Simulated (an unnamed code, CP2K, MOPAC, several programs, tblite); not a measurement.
Energy against volume for TlBr built on the rocksalt prototype, at fixed shape and fractional coordinates, computed by several methods (PBE and r2SCAN, where shown, with plane waves in the unnamed code); the cell shown is that of r2SCAN. Space group Fm-3m (No. 225), cubic; a = 6.681 Å in the conventional setting, 37.28 Å³ an atom. Tl is surrounded by 6 Br at 3.34 Å; Br is surrounded by 6 Tl at 3.34 Å. Spin-unpolarised throughout. Whether this structure exists isn't addressed. Energies count from each curve's lowest point; fits are third-order Birch-Murnaghan.

```yaml
crystal:
  lattice:
    - [0.00000, 3.34072, 3.34072]
    - [3.34072, 0.00000, 3.34072]
    - [3.34072, 3.34072, 0.00000]
  atoms:
    - { symbol: Tl, position: [0.00000, 0.00000, 0.00000] }
    - { symbol: Br, position: [0.50000, 0.50000, 0.50000] }
```

light PBE (260 eV, its own mesh), on the shape of the cell shown:
```tsv
V (Å³/atom)	E (meV/atom)
34.301	47.39
35.792	17.12
37.284	15.99
38.775	0.00
40.267	5.88
41.758	7.43
```
The points scatter about a smooth fit, as a low cutoff and a light mesh can make them, so no fit is quoted.

GFN2-xTB (tblite), on the shape of the cell shown, as a cluster of 64 atoms at the zone centre:
```csv
V (Å³/atom),E (meV/atom)
32.810,0.00
35.047,14.85
37.284,62.77
39.521,146.69
41.758,228.33
```
The lowest point is an end point, so the minimum isn't bracketed.

PM7 (MOPAC), on the shape of the cell shown, as a cluster of 64 atoms at the zone centre:

| V (Å³/atom) | E (meV/atom) |
| --- | --- |
| 32.810 | 0.00 |
| 35.047 | 43.37 |
| 37.284 | 74.67 |
| 39.521 | 107.41 |
| 41.758 | 146.63 |

The lowest point is an end point, so the minimum isn't bracketed.

Question: r2SCAN, on the shape of its own relaxed cell, gives

| V (Å³/atom) | E (meV/atom) |
| --- | --- |
| 35.047 | 9.62 |
| 36.165 | 2.36 |
| 37.284 | 0.00 |
| 38.402 | 1.75 |
| 39.521 | 6.93 |

What equilibrium volume and bulk modulus follow?

Answer: V₀ = 37.33 Å³ an atom and B₀ = 19 GPa.

Question: PBE/DZVP (CP2K), on the shape of the cell shown, gives
```tsv
V (Å³/atom)	E (meV/atom)
32.810	84.66
35.047	33.51
37.284	7.70
39.521	0.00
41.758	5.25
```
What equilibrium volume and bulk modulus follow?

Answer: V₀ = 39.61 Å³ an atom and B₀ = 16 GPa.

Wall times, where recorded: PBE single point in the unnamed code (6 runs, 2 atoms), 0.29 to 0.38 s each on 2 threads; r2SCAN single point in the unnamed code (5 runs, 2 atoms), 1.4 to 1.8 s each on 2 threads. They ran on Intel Xeon 6975P-C (Granite Rapids). The hosts were shared, so the times are rough. The unnamed code was a development build.
